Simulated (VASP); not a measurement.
A run of VASP 6.6.1 is set up as follows.

Contents of INCAR:

```
SYSTEM = CCl2
PREC = Accurate
ENCUT = 520
EDIFF = 1E-6
ISMEAR = 0
SIGMA = 0.01
LREAL = .False.
LASPH = .True.
NELM = 80
ALGO = Fast
ISIF = 2
LWAVE = .False.
LCHARG = .False.
GGA = BO
LUSE_VDW = .True.
AGGAC = 0.0
PARAM1 = 0.1833333333
PARAM2 = 0.22
NBANDS = 16
```

Contents of KPOINTS:

```
Automatic mesh
0
Gamma
  1 1 1
  0 0 0
```

The input POSCAR:

```
CCl2
1.0
   12.0000000000      0.0000000000      0.0000000000
    0.0000000000     11.0000000000      0.0000000000
    0.0000000000      0.0000000000     11.0000000000
Cl C
2 1
Direct
    0.5944916700      0.4570000000      0.5530363600
    0.4076750000      0.5700727300      0.4531454500
    0.4721333300      0.4337454500      0.4772090900
```

Potentials or basis: VASP PAW PBE potentials, release 64 (Cl, C).

Run with:

```sh
$ cat potpaw_PBE.64/Cl/POTCAR potpaw_PBE.64/C/POTCAR > POTCAR
$ mpirun -np 1 vasp_gam > vasp.out
```

Estimate the largest force.

0.484 eV/Å.

Estimate the gap between the frontier levels.

1.86 eV.

Forces on the atoms (eV/Å):
```
Cl   0.422  0.026  0.235
Cl  -0.252  0.398 -0.097
C   -0.170 -0.424 -0.139
```

Caveat: the PAW data sets were made with another functional, which shifts forces and pressure a little.

The optB88-vdW single point behind this (3 atoms in its input) took 24 min of wall time on one MPI rank of Intel Xeon 6975P-C (Granite Rapids). The host was shared, so the time is rough.
